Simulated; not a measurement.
# The perfect (4,0) C nanotube, part 2 of 4

What gap, if any, does the (4,0) C nanotube have, and how does it change with the functional and under strain?

DFT PBE, plane waves, PAW; relaxation of a wire's period (the session's first sound run).

So far. Step 2 (The relaxed wire): The cell's length comes to 4.216 Å with spin left out.

## Step 3: Bands of the perfect wire

This step: DFT PBE, plane waves, PAW; channels and complex bands of a perfect wire.

At the relaxed period the Bloch states of the perfect wire are found at each energy: those that move forward count the open channels, and those that decay describe how a disturbance dies away inside the wire itself. An energy step of 0.035 eV is under the 0.039 eV that the program asks for its thermal average at 300 K.

Contents of input.yaml:

```yaml
crystal:
  lattice:
    - [9.932, 0.0, 0.0]
    - [0.0, 9.932, 0.0]
    - [0.0, 0.0, 4.2163403046]
  atoms:
    - { symbol: C, position: [0.330192777, 0.499977252, 0.002066951] }
    - { symbol: C, position: [0.499977252, 0.669761727, 0.002066951] }
    - { symbol: C, position: [0.499977252, 0.330192777, 0.002066951] }
    - { symbol: C, position: [0.669761727, 0.499977252, 0.002066951] }
    - { symbol: C, position: [0.330192777, 0.499977252, 0.331266382] }
    - { symbol: C, position: [0.499977252, 0.669761727, 0.331266382] }
    - { symbol: C, position: [0.499977252, 0.330192777, 0.331266382] }
    - { symbol: C, position: [0.669761727, 0.499977252, 0.331266382] }
    - { symbol: C, position: [0.379906109, 0.620048394, 0.502107729] }
    - { symbol: C, position: [0.379906109, 0.379906109, 0.502107729] }
    - { symbol: C, position: [0.620048394, 0.620048394, 0.502107729] }
    - { symbol: C, position: [0.620048394, 0.379906109, 0.502107729] }
    - { symbol: C, position: [0.379906109, 0.620048394, 0.831225604] }
    - { symbol: C, position: [0.379906109, 0.379906109, 0.831225604] }
    - { symbol: C, position: [0.620048394, 0.620048394, 0.831225604] }
    - { symbol: C, position: [0.620048394, 0.379906109, 0.831225604] }
kpoints:
  mp_grid: { grid: [1, 1, 19] }
  band_path: { path: ["Γ", Z], npoints: 50 }
scf:
  occupations: { method: fermi_dirac, width: 0.05 }
hamiltonian:
  xc: pbe
output:
  transmission:
    e_range: [-2, 2]
    de: 0.035
    kmesh: [1, 1]
    reduced_basis: true
    leads: [[0, 0]]
  dos: { e_range: [-5, 4] }
  write_potential: true
  write_density: true
  volumetric_format: npy
  elf: true
```

Launch:

```
$ dft run input.yaml --threads 8 --pin off --max-ram 16384MiB --backend cpu --events-out ev --progress --plain --runs-dir out
```

Numbers of over 12 decimals in the logs are rounded to 6 here.

Log:

```text
[...]
Crystal: 16 atoms, lattice volume = 415.919 Å³
Basis set: ecut = 420 eV, 8123 PW (Γ)
Bands: 48, of which v1, the nominal top of the filled ones, is band 32 counted from 1 (31 counted from 0)
Symmetry: 16 space group operations
[...]
k-points: 10 of 19
[...]
SCF iter   1: F=—  HF=-4003.157208 eV  |F-HF|=—  |Δ(HF+E_count)|=         —  Δρ=6.95e-3  dr2=1.48e-1  ethr=1.77e-3  ⟨swp⟩=10.8  Hψ=3007  notcnv=0  defer=63
[...]
SCF iter   7: F=-4003.135718 eV  HF=-4003.135718 eV  |F-HF|=3.28e-9  |Δ(HF+E_count)|=   6.73e-8  Δρ=1.30e-6  dr2=7.02e-9  ethr=1.56e-10  ⟨swp⟩=18.9  Hψ=2876  notcnv=0
SCF 1 converged in 7 iterations: F = -4003.135718 eV  dr2 = 7.02e-9
[...]
NSCF: frozen V_eff on 51 k-points
transmission: 6 of 6 steps passed
WARN: The output density's exchange-correlation potential varies sharply where the density is thin. Do not read a vacuum level from v_tot or v_xc, or from such a field of the output density. On a cell that repeats whose density bears no net charge and no dipole along the vacuum's axis use v_es (v_loc + v_h of the components); under efield.dipole_correction with no amplitude use v_es + v_field, which holds any externa [...]
SCF converged after 7 iterations
Free energy (F): -4003.135718 eV
[...]
Internal energy: -4003.113467 eV  (E = F + TS)
E sigma→0 (E₀):  -4003.124592 eV
Entropy (-TS):   -0.022251 eV (-1.391 meV/atom)
Fermi energy:    -1.685267 eV
[...]
--- Band table (eV; the first three rows and the last of 10) ---
  k-point 0: bands = [... 28 lower, -2.8616, -2.4062, -2.3899, -1.0474, -1.0474, -0.7565, -0.7565, 2.7774, ... 12 higher]
  k-point 1: bands = [... 28 lower, -2.6400, -2.3966, -2.3804, -1.3170, -1.3170, -0.4994, -0.4994, 2.7334, ... 12 higher]
  k-point 2: bands = [... 28 lower, -2.3684, -2.3527, -2.3075, -1.7018, -1.7018, -0.1501, -0.1501, 2.6047, ... 12 higher]
  k-point 9: bands = [... 28 lower, -4.2284, -4.2284, -1.9931, -1.9847, -0.0065, 0.3529, 1.8447, 1.8942, ... 12 higher]
--- Transmission ---
  basis      : 869 plane waves across, 6 finite elements along
  points     : 1, standing for a mesh of 1 x 1
  filling    : by the input's occupations and mesh, since the crystals that have channels conduct as metals do. If one of these is a semiconductor, that mesh has misplaced its level
  energies   : 115 from -2.000000 to 1.990000 eV about the Fermi level, 0.035000 eV apart; the leads are filled to 0.000000 eV, and channels, transmission and decay are at -0.005000 eV
  crystal 0  : C16, at the sites [0, 0], period 4.2163 Å: whole cells are its period
    offset         : up to 0.0000 Å between an atom of the period and one for which it stands
    filled         : 0.9 meV under the level at which it is neutral
    channels       : 3.000000e0 a spin
    conductance    : 2.3564e14 S/m² at 300 K; may be off by some 0.0 % by where its bands' edges are placed, 0.0 % from the distance to neutral
```

Run time: 4.2 min. Hardware: 8 threads of Intel Xeon 6975P-C (Granite Rapids), shared host; peak memory 10 GiB; 29 min of CPU time.

Reading the cycles: dr2 is the Hartree energy of the density residual (eV), the measure of convergence; HF is the Harris–Foulkes estimate of the energy, which meets the free energy F at convergence.

Numbers from this step:

| Quantity | Value |
| --- | --- |
| energy at zero smearing | -4003.1246 eV |
| channels at the energy nearest the Fermi level, one spin | 3 |
| conductance of the lead as this run defines it | 3.000 G₀ |
| band gap | 0 eV |

Open channels of the lead, one spin against energy, zero at the Fermi level:

```
energy (eV)  open channels of the lead, one spin
      -2.00                                    4
      -1.90                                    4
      -1.79                                    4
      -1.69                                    3
      -1.58                                    2
      -1.48                                    2
      -1.37                                    2
      -1.23                                    2
      -1.12                                    3
      -1.02                                    3
      -0.92                                    3
      -0.81                                    3
      -0.70                                    5
      -0.60                                    5
      -0.49                                    5
      -0.39                                    5
      -0.28                                    3
      -0.18                                    3
      -0.07                                    3
      -0.01                                    3
       0.07                                    3
       0.17                                    3
       0.28                                    3
       0.38                                    3
       0.48                                    3
       0.59                                    3
       0.69                                    1
       0.80                                    1
       0.91                                    1
       1.01                                    3
       1.11                                    3
       1.22                                    3
       1.36                                    3
       1.47                                    3
       1.57                                    3
       1.68                                    3
       1.78                                    3
       1.89                                    3
       1.99                                    3
```

The slowest values at each energy, most degenerate partners merged, listed up to 1.5 1/Å. Im kz of the slowest decaying states against energy, zero at the Fermi level:

```
energy (eV)  decay 1 (Å⁻¹)  decay 2 (Å⁻¹)  decay 3 (Å⁻¹)  decay 4 (Å⁻¹)
    -2.0000          0.173          0.361          0.490          0.490
    -1.7550          0.237          0.388          0.502          0.502
    -1.5100         0.0330          0.157          0.285          0.411
    -1.2650         0.0346          0.222          0.325          0.430
    -0.9850          0.272          0.362          0.387          0.400
    -0.7400          0.108          0.149          0.306          0.391
    -0.4950          0.332          0.416          0.476          0.544
    -0.2500          0.143          0.153          0.354          0.439
    -0.0050          0.318          0.318          0.373          0.460
     0.2400          0.388          0.390          0.392          0.478
     0.4850          0.400          0.432          0.435          0.495
     0.7650         0.0296          0.411          0.460          0.464
     1.0100          0.419          0.472          0.477          0.521
     1.2550          0.425          0.476          0.481          0.525
     1.5000          0.429          0.473          0.478          0.527
     1.7450          0.431          0.463          0.469          0.529
```

Electronic bands along the path, in eV, zero at the Fermi level:

```
  point  band 29  band 30  band 31  band 32  band 33  band 34  band 35  band 36
      Γ    -1.18    -0.72    -0.70     0.64     0.64     0.93     0.93     4.46
halfway    -1.11    -1.11    -0.53    -0.52     0.27     2.47     2.47     3.58
      Z    -2.67    -2.67    -0.30    -0.30     1.85     1.86     3.52     3.57
```

Valence density in the ca plane at fractional y = 0.380, with atoms of C within 0.2 Å of it. It is the smooth field of the valence electrons, not physical close to the nuclei.

Values in e/Å³, 24 rows by 14 columns, each cell a mean:
```
0.0 0.0 0.0 0.0 0.0 0.0 0.0 0.0 0.0 0.0 0.0 0.0 0.0 0.0
0.0 0.0 0.0 0.0 0.0 0.0 0.0 0.0 0.0 0.0 0.0 0.0 0.0 0.0
0.0 0.0 0.0 0.0 0.0 0.0 0.0 0.0 0.0 0.0 0.0 0.0 0.0 0.0
0.0 0.0 0.0 0.0 0.0 0.0 0.0 0.0 0.0 0.0 0.0 0.0 0.0 0.0
0.0 0.0 0.0 0.0 0.0 0.0 0.0 0.0 0.0 0.0 0.0 0.0 0.0 0.0
0.1 0.0 0.0 0.0 0.1 0.1 0.1 0.1 0.1 0.1 0.1 0.1 0.1 0.1
0.2 0.1 0.1 0.1 0.2 0.2 0.3 0.3 0.3 0.2 0.2 0.3 0.3 0.3
0.4 0.2 0.1 0.2 0.3 0.7 1.0 1.0 0.9 0.8 0.9 1.0 1.0 0.8
0.6 0.3 0.1 0.2 0.5 1.1 1.6 1.7 1.9 1.9 1.9 1.8 1.7 1.4
0.7 0.4 0.2 0.3 0.6 1.3 1.8 1.8 1.8 1.7 1.8 1.8 1.8 1.5
1.0 0.7 0.6 0.6 0.9 1.3 1.4 1.1 0.8 0.7 0.8 1.0 1.3 1.3
1.2 1.1 1.0 1.1 1.2 1.3 1.0 0.6 0.3 0.2 0.3 0.5 0.9 1.2
1.2 1.0 0.8 0.9 1.1 1.3 1.1 0.7 0.5 0.4 0.4 0.6 1.0 1.3
0.8 0.5 0.3 0.4 0.7 1.3 1.6 1.5 1.3 1.1 1.2 1.4 1.6 1.4
0.7 0.3 0.2 0.2 0.5 1.2 1.8 1.8 2.1 2.1 2.1 1.9 1.8 1.5
0.5 0.2 0.1 0.2 0.4 0.9 1.4 1.5 1.5 1.4 1.5 1.5 1.5 1.1
0.3 0.2 0.1 0.1 0.2 0.4 0.6 0.6 0.5 0.5 0.5 0.6 0.6 0.5
0.1 0.1 0.1 0.1 0.1 0.1 0.2 0.2 0.1 0.1 0.1 0.1 0.2 0.1
0.0 0.0 0.0 0.0 0.0 0.0 0.0 0.0 0.0 0.0 0.0 0.0 0.0 0.0
0.0 0.0 0.0 0.0 0.0 0.0 0.0 0.0 0.0 0.0 0.0 0.0 0.0 0.0
0.0 0.0 0.0 0.0 0.0 0.0 0.0 0.0 0.0 0.0 0.0 0.0 0.0 0.0
0.0 0.0 0.0 0.0 0.0 0.0 0.0 0.0 0.0 0.0 0.0 0.0 0.0 0.0
0.0 0.0 0.0 0.0 0.0 0.0 0.0 0.0 0.0 0.0 0.0 0.0 0.0 0.0
0.0 0.0 0.0 0.0 0.0 0.0 0.0 0.0 0.0 0.0 0.0 0.0 0.0 0.0
```
Columns run along c (4.2 Å), rows up along a (9.9 Å). Atoms in or near the plane, at fractional coordinates: C at (0.50, 0.38), C at (0.50, 0.62), C at (0.83, 0.38), C at (0.83, 0.62).

Electrostatic potential energy in the ca plane at fractional y = 0.380, with atoms of C within 0.2 Å of it. With pseudopotentials it is smooth inside the atoms' cores, unlike the true potential.

Values in eV, 24 rows by 14 columns, each cell a mean:
```
  4   4   4   4   4   4   4   4   4   4   4   4   4   4
  4   4   4   4   4   4   4   4   4   4   4   4   4   4
  4   4   4   4   4   4   4   4   4   4   4   4   4   4
  4   4   4   4   4   4   4   4   4   4   4   4   4   4
  4   4   4   4   4   4   4   4   4   4   4   4   4   4
  3   3   3   3   3   3   3   3   3   3   3   3   3   3
  1   2   2   2   2   1  -1  -1  -1   0   0  -1  -1   0
 -2   0   1   0  -1  -9 -23 -30 -19  -8 -15 -28 -26 -13
 -8  -2   0  -1  -5 -28 -58 -64 -52 -25 -42 -63 -62 -40
 -8  -3  -1  -2  -6 -25 -53 -61 -46 -21 -37 -59 -58 -36
-14  -8  -4  -7 -13 -16 -19 -20 -12  -6  -9 -18 -20 -17
-35 -22  -9 -16 -33 -32 -16  -5  -2  -1  -2  -4 -12 -27
-26 -16  -7 -12 -24 -24 -14  -8  -4  -2  -3  -7 -12 -21
 -9  -4  -2  -4  -7 -17 -34 -41 -28 -12 -21 -39 -38 -22
 -9  -2  -1  -1  -6 -31 -61 -66 -55 -27 -45 -66 -65 -44
 -5  -1   0   0  -3 -19 -44 -53 -39 -17 -30 -51 -49 -28
  0   1   1   1   0  -3  -8 -11  -7  -3  -5 -10  -9  -4
  2   3   3   3   2   2   2   1   2   2   2   2   2   2
  3   3   3   3   3   3   3   3   3   3   3   3   3   3
  4   4   4   4   4   4   4   4   4   4   4   4   4   4
  4   4   4   4   4   4   4   4   4   4   4   4   4   4
  4   4   4   4   4   4   4   4   4   4   4   4   4   4
  4   4   4   4   4   4   4   4   4   4   4   4   4   4
  4   4   4   4   4   4   4   4   4   4   4   4   4   4
```
Columns run along c (4.2 Å; values clipped at the 3rd and 97th percentile), rows up along a (9.9 Å). Atoms in or near the plane, at fractional coordinates: C at (0.50, 0.38), C at (0.50, 0.62), C at (0.83, 0.38), C at (0.83, 0.62).

ELF in the ca plane at fractional y = 0.380, with atoms of C within 0.2 Å of it. It is the smooth field of the valence electrons, not physical close to the nuclei.

Ten even steps from '0' (0.00) to '9' (0.92), each cell a mean:
```
00000000000000
00000000000000
00000000000000
00000000000000
10001111000011
21002343211244
42014676544577
62015876787678
52014631697226
62015752698347
75556886565689
67986674211366
67876786323578
63235885687578
52014630698115
62015763697457
52014787666678
31013565323455
10001222101122
00000000000000
00000000000000
00000000000000
00000000000000
00000000000000
```
Columns run along c (4.2 Å), rows up along a (9.9 Å). Atoms in or near the plane, at fractional coordinates: C at (0.50, 0.38), C at (0.50, 0.62), C at (0.83, 0.38), C at (0.83, 0.62).

By hand: the program gives 2.3564 × 10^14 S/m² over the cell's cross-section of 98.64 Å² = 9.864 × 10^-19 m², so one cell conducts 2.324 × 10^-4 S. Divided by G0 = 2e²/h = 7.748 × 10^-5 S this is 3.00 G0, a resistance of 4.30 kΩ.

At the computed energy nearest the Fermi level there are 3 channels a spin, and the thermal average gives 3.00 G₀.

## Step 4: Levels at the same atoms, level LDA, cutoff 420 eV

This step: DFT LDA, plane waves, PAW; bands of a perfect wire at the PBE geometry.

The atoms stay at the PBE geometry and the functional changes. At fixed atoms LDA and the gradient-corrected functionals usually give like bands; this run checks that. Against the first PBE run of this kind, the mesh along the wire has 15 points against 19.

Changes to input.yaml since step 3:

```diff
@@ -23,3 +23,3 @@
 kpoints:
-  mp_grid: { grid: [1, 1, 19] }
+  mp_grid: { grid: [1, 1, 15] }
   band_path: { path: ["Γ", Z], npoints: 50 }
@@ -28,14 +28,2 @@
 hamiltonian:
-  xc: pbe
-output:
-  transmission:
-    e_range: [-2, 2]
-    de: 0.035
-    kmesh: [1, 1]
-    reduced_basis: true
-    leads: [[0, 0]]
-  dos: { e_range: [-5, 4] }
-  write_potential: true
-  write_density: true
-  volumetric_format: npy
-  elf: true
+  xc: lda
```

Log:

```text
[...]
Crystal: 16 atoms, lattice volume = 415.919 Å³
Basis set: ecut = 420 eV, 8123 PW (Γ)
Bands: 48, of which v1, the nominal top of the filled ones, is band 32 counted from 1 (31 counted from 0)
Symmetry: 16 space group operations
[...]
k-points: 8 of 15
[...]
SCF iter   1: F=—  HF=-3875.380750 eV  |F-HF|=—  |Δ(HF+E_count)|=         —  Δρ=7.13e-3  dr2=1.50e-1  ethr=1.77e-3  ⟨swp⟩=11.5  Hψ=2546  notcnv=0  defer=46
[...]
SCF iter   7: F=-3875.336149 eV  HF=-3875.336149 eV  |F-HF|=2.04e-9  |Δ(HF+E_count)|=   4.23e-8  Δρ=9.22e-7  dr2=2.42e-9  ethr=1.56e-10  ⟨swp⟩=4.6  Hψ=912  notcnv=0
SCF 1 converged in 7 iterations: F = -3875.336149 eV  dr2 = 2.42e-9
[...]
SCF converged after 7 iterations
Free energy (F): -3875.336149 eV
[...]
Internal energy: -3875.323485 eV  (E = F + TS)
E sigma→0 (E₀):  -3875.329817 eV
Entropy (-TS):   -0.012664 eV (-0.792 meV/atom)
Fermi energy:    -1.948806 eV
[...]
--- Band table (eV; the first three rows and the last of 8) ---
  k-point 0: bands = [... 28 lower, -3.1092, -2.6695, -2.6543, -1.3069, -1.3069, -1.0080, -1.0080, 2.5899, ... 12 higher]
  k-point 1: bands = [... 28 lower, -2.7926, -2.6537, -2.6387, -1.6712, -1.6712, -0.6646, -0.6646, 2.5165, ... 12 higher]
  k-point 2: bands = [... 28 lower, -2.6080, -2.5938, -2.3667, -2.1656, -2.1656, -0.2278, -0.2278, 2.3047, ... 12 higher]
  k-point 7: bands = [... 28 lower, -4.4435, -4.4435, -2.2464, -2.2384, -0.2929, 0.1636, 1.5492, 1.5942, ... 12 higher]
```

Run time: 4.6 s. Hardware: 8 threads; peak memory 1.3 GiB; 31 s of CPU time.

This step gave:

| Property | Result |
| --- | --- |
| energy at zero smearing | -3875.3298 eV |

The electronic bands at the labelled points (eV, zero at the Fermi level):

```
  point  band 29  band 30  band 31  band 32  band 33  band 34  band 35  band 36
      Γ    -1.16    -0.72    -0.71     0.64     0.64     0.94     0.94     4.54
halfway    -1.10    -1.10    -0.53    -0.51     0.30     2.46     2.46     3.62
      Z    -2.65    -2.65    -0.29    -0.28     1.88     1.88     3.49     3.53
```

Bands cross the Fermi level, as under PBE at the relaxed period.

## Step 5: Levels at the same atoms, level PBEsol, cutoff 420 eV

This step: DFT PBEsol, plane waves, PAW; bands of a perfect wire at the PBE geometry.

The atoms stay at the PBE geometry and the functional changes. At fixed atoms LDA and the gradient-corrected functionals usually give like bands; this run checks that. Against the first PBE run of this kind, the mesh along the wire has 15 points against 19.

Changes to input.yaml since step 4:

```diff
@@ -28,2 +28,2 @@
 hamiltonian:
-  xc: lda
+  xc: pbesol
```

Log:

```text
[...]
Crystal: 16 atoms, lattice volume = 415.919 Å³
Basis set: ecut = 420 eV, 8123 PW (Γ)
Bands: 48, of which v1, the nominal top of the filled ones, is band 32 counted from 1 (31 counted from 0)
Symmetry: 16 space group operations
[...]
k-points: 8 of 15
[...]
--- Band table (eV; the first three rows and the last of 8) ---
  k-point 0: bands = [... 28 lower, -2.9238, -2.4466, -2.4316, -1.0889, -1.0889, -0.8007, -0.8007, 2.7671, ... 12 higher]
  k-point 1: bands = [... 28 lower, -2.6134, -2.4310, -2.4162, -1.4609, -1.4609, -0.4490, -0.4490, 2.6950, ... 12 higher]
  k-point 2: bands = [... 28 lower, -2.3859, -2.3719, -2.1889, -1.9595, -1.9595, -0.0062, -0.0062, 2.4862, ... 12 higher]
  k-point 7: bands = [... 28 lower, -4.2475, -4.2475, -2.0300, -2.0222, -0.1092, 0.3488, 1.8058, 1.8510, ... 12 higher]
[key lines of the parts left out:]
SCF converged after 7 iterations
Free energy (F): -3935.176325 eV
Fermi energy:    -1.765447 eV
```

Run time: 4.2 s. Hardware: 8 threads; peak memory 1.3 GiB.

Bands cross the Fermi level, as under PBE at the relaxed period.

## Step 6: Levels at the same atoms, level r2SCAN, cutoff 500 eV

This step: DFT r2SCAN, plane waves, PAW; bands of a perfect wire at the PBE geometry.

The atoms stay at the PBE geometry and the functional changes. r2SCAN also reads the kinetic-energy density; it often gives larger moments and wider gaps than PBE, at a higher cost. Against the first PBE run of this kind, the cutoff is 500 eV against 420 and the mesh along the wire has 15 points against 19.

Changes to input.yaml since step 5:

```diff
@@ -28,2 +28,2 @@
 hamiltonian:
-  xc: pbesol
+  xc: r2scan
```

Log:

```text
[...]
Crystal: 16 atoms, lattice volume = 415.919 Å³
Basis set: ecut = 500 eV, 10575 PW (Γ), exchange–correlation on 300×300×128 points (64 copies of the dense FFT grid, shifted against one another)
Bands: 48, of which v1, the nominal top of the filled ones, is band 32 counted from 1 (31 counted from 0)
Symmetry: 16 space group operations
[...]
k-points: 8 of 15
[...]
--- Band table (eV; the first three rows and the last of 8) ---
  k-point 0: bands = [... 28 lower, -3.0343, -2.5663, -2.5531, -1.1018, -1.1018, -0.8038, -0.8038, 2.9141, ... 12 higher]
  k-point 1: bands = [... 28 lower, -2.7052, -2.5505, -2.5375, -1.5020, -1.5020, -0.4241, -0.4241, 2.8413, ... 12 higher]
  k-point 2: bands = [... 28 lower, -2.5047, -2.4924, -2.2572, -2.0328, -2.0328, 0.0510, 0.0510, 2.6295, ... 12 higher]
  k-point 7: bands = [... 28 lower, -4.4644, -4.4644, -2.1447, -2.1382, -0.0612, 0.4190, 2.0126, 2.0587, ... 12 higher]
[key lines of the parts left out:]
SCF converged after 7 iterations
Free energy (F): -4013.905526 eV
Fermi energy:    -1.815525 eV
```

The job ended after 8 s (8 threads; peak memory 2.1 GiB).

The electronic bands at the labelled points (eV, zero at the Fermi level):

```
  point  band 29  band 30  band 31  band 32  band 33  band 34  band 35  band 36
      Γ    -1.22    -0.75    -0.74     0.71     0.71     1.01     1.01     4.73
halfway    -1.16    -1.16    -0.56    -0.54     0.32     2.67     2.67     3.81
      Z    -2.82    -2.82    -0.32    -0.32     1.99     1.99     3.81     3.86
```

Bands cross the Fermi level, as under PBE at the relaxed period.

(Continued in part 3 of 4.)

[Logs are printed without paths, hosts, clocks, repeated set-up lines and the standing remarks that a program may print on its own settings, such as how far it seeks lower states.]

[Hosts, paths, dates, database ids (printed as entryN), source tags and the programs' standing remarks are cut or masked in the printed files.]
